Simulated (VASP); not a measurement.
# Si: heating by molecular dynamics

Si, P6/mmm (no. 191), 12 atoms in the cell. PBE, molecular dynamics; PAW potentials Si (PBE set).

Ensemble: ramp; Target temperature (K): 300; Final target temperature (K): 1500; Thermostat: Langevin, friction 10/ps.

## Input

INCAR:
```
SYSTEM = Si
ALGO = Fast ; EDIFF = 1E-5
ENCUT = 250 ; GGA = PE
IBRION = 0 ; ISIF = 2
ISMEAR = -1 ; ISYM = 0
KPAR = 4 ; LANGEVIN_GAMMA = 10
LASPH = .True. ; LCHARG = .False.
LREAL = Auto ; LWAVE = .False.
MDALGO = 3 ; NELM = 60
NELMIN = 4 ; NSW = 198
POTIM = 2.0 ; PREC = Normal
RANDOM_SEED = 403988 0 0 ; SIGMA = 0.05
TEBEG = 300 ; TEEND = 1500
```

KPOINTS:
```
k-points
0
Gamma
  2 3 3
```

POSCAR:
```
Si
1.0
    7.8616284447      0.0000000000      0.0000000000
   -2.6205428150      4.5389132988      0.0000000000
    0.0000000000      0.0000000000      4.9327087800
Si
12
Direct
    0.0000000000      0.0000000000      0.0000000000
    0.0000000000      0.0000000000      0.5000000000
    0.0000000000      0.5000000000      0.0000000000
    0.0000000000      0.5000000000      0.5000000000
    0.3333333333      0.0000000000      0.0000000000
    0.3333333333      0.0000000000      0.5000000000
    0.3333333333      0.5000000000      0.0000000000
    0.3333333333      0.5000000000      0.5000000000
    0.6666666667      0.0000000000      0.0000000000
    0.6666666667      0.0000000000      0.5000000000
    0.6666666667      0.5000000000      0.0000000000
    0.6666666667      0.5000000000      0.5000000000
```

Commands:
```
cat potpaw_PBE.64/Si/POTCAR > POTCAR
mpirun -np 4 vasp_std > vasp.out
```

## Result

- Mean temperature (K): 657
- Rise of the mean potential energy above the start (meV/atom): 57.8
- Mean pressure (GPa): 6.54
- Electronic steps per ionic step after the first: 4.5

Course of the run:

| Time (fs) | Temperature (K) | Potential energy less the first (meV/atom) |
|---|---|---|
| 2 | 309 | 0.0 |
| 32 | 241 | 21.1 |
| 62 | 272 | 28.6 |
| 92 | 365 | 36.7 |
| 124 | 509 | 28.1 |
| 154 | 724 | 11.3 |
| 184 | 526 | 46.8 |
| 214 | 695 | 46.1 |
| 244 | 564 | 66.4 |
| 274 | 885 | 53.1 |
| 306 | 868 | 113.5 |
| 336 | 1186 | 103.4 |
| 366 | 1513 | 105.2 |
| 396 | 1319 | 105.0 |

REPORT:
```
MDALGO =   3
        LANGEVIN_GAMMA =    10.000
               SCALING =       0
                 CNEXP =     9.000   14.000
           RANDOM_SEED =            403988                0                0

   original number of atomic DOF:         36
   number of independent constraints:      0
   number of active DOF:                  36

========================================
         MD step No.       1
========================================

  Atomic velocities initialized by STEP_tb

  >Energies
                    E_tot             E_pot             E_kin               EPS                ES
   e_b>   -0.60360748E+02   -0.60840197E+02    0.47944914E+00    0.00000000E+00    0.00000000E+00

  >Temperature
               T_sim     T_inst
   tmprt>    306.061    309.097

           RANDOM_SEED =            403988              144                0

[... steps left out ...]

========================================
         MD step No.     198
========================================

  >Energies
                    E_tot             E_pot             E_kin               EPS                ES
   e_b>   -0.57535003E+02   -0.59580614E+02    0.20456118E+01    0.00000000E+00    0.00000000E+00

  >Temperature
               T_sim     T_inst
   tmprt>   1500.000   1318.789

           RANDOM_SEED =            403988            14328                0
```

OSZICAR:
```
N       E                     dE             d eps       ncg     rms          rms(c)
DAV:   1     0.568205453693E+02    0.56821E+02   -0.12172E+04   620   0.723E+02
DAV:   2    -0.553781883626E+02   -0.11220E+03   -0.10544E+03   788   0.136E+02
DAV:   3    -0.607962460944E+02   -0.54181E+01   -0.51653E+01   784   0.270E+01
DAV:   4    -0.609070846436E+02   -0.11084E+00   -0.91990E-01   728   0.375E+00
DAV:   5    -0.609111196866E+02   -0.40350E-02   -0.39492E-02   777   0.392E-01    0.116E+01
RMM:   6    -0.608696338149E+02    0.41486E-01   -0.13625E-02   620   0.554E-01    0.679E+00
RMM:   7    -0.608397992312E+02    0.29835E-01   -0.35819E-02   621   0.952E-01    0.384E-01
RMM:   8    -0.608401526051E+02   -0.35337E-03   -0.34013E-03   623   0.355E-01    0.116E-01
RMM:   9    -0.608401979804E+02   -0.45375E-04   -0.49311E-04   635   0.112E-01    0.587E-02
RMM:  10    -0.608401968833E+02    0.10970E-05   -0.85134E-05   538   0.443E-02
      1 T=   309. E= -.60360748E+02 F= -.60840197E+02 E0= -.60803702E+02  EK= 0.47945E+00 SP= 0.00E+00 SK= 0.00E+00
       N       E                     dE             d eps       ncg     rms          rms(c)
[... left out ...]
[... last step whole ...]
       N       E                     dE             d eps       ncg     rms          rms(c)
DAV:   1    -0.595785422034E+02   -0.14607E+00   -0.89631E-02   711   0.223E+00    0.216E-01
RMM:   2    -0.595805719660E+02   -0.20298E-02   -0.21318E-02   620   0.693E-01    0.720E-02
RMM:   3    -0.595806359174E+02   -0.63951E-04   -0.14665E-03   625   0.223E-01    0.737E-02
RMM:   4    -0.595806247485E+02    0.11169E-04   -0.20938E-04   641   0.727E-02    0.484E-02
RMM:   5    -0.595806138779E+02    0.10871E-04   -0.63018E-05   607   0.326E-02    0.567E-03
RMM:   6    -0.595806144105E+02   -0.53252E-06   -0.12015E-05   369   0.147E-02
    198 T=  1319. E= -.57535003E+02 F= -.59580614E+02 E0= -.59553248E+02  EK= 0.20456E+01 SP= 0.00E+00 SK= 0.00E+00
```

Limits: 396 fs of 12 atoms are too short for converged averages; the cell is only 4.5 Å across, so each atom moves in step with near copies of itself.

VASP 6.6.1 took 425 s on 4 cores (Intel Xeon Platinum 8259CL @ 2.50GHz (Skylake/Cascade Lake)), a shared host.
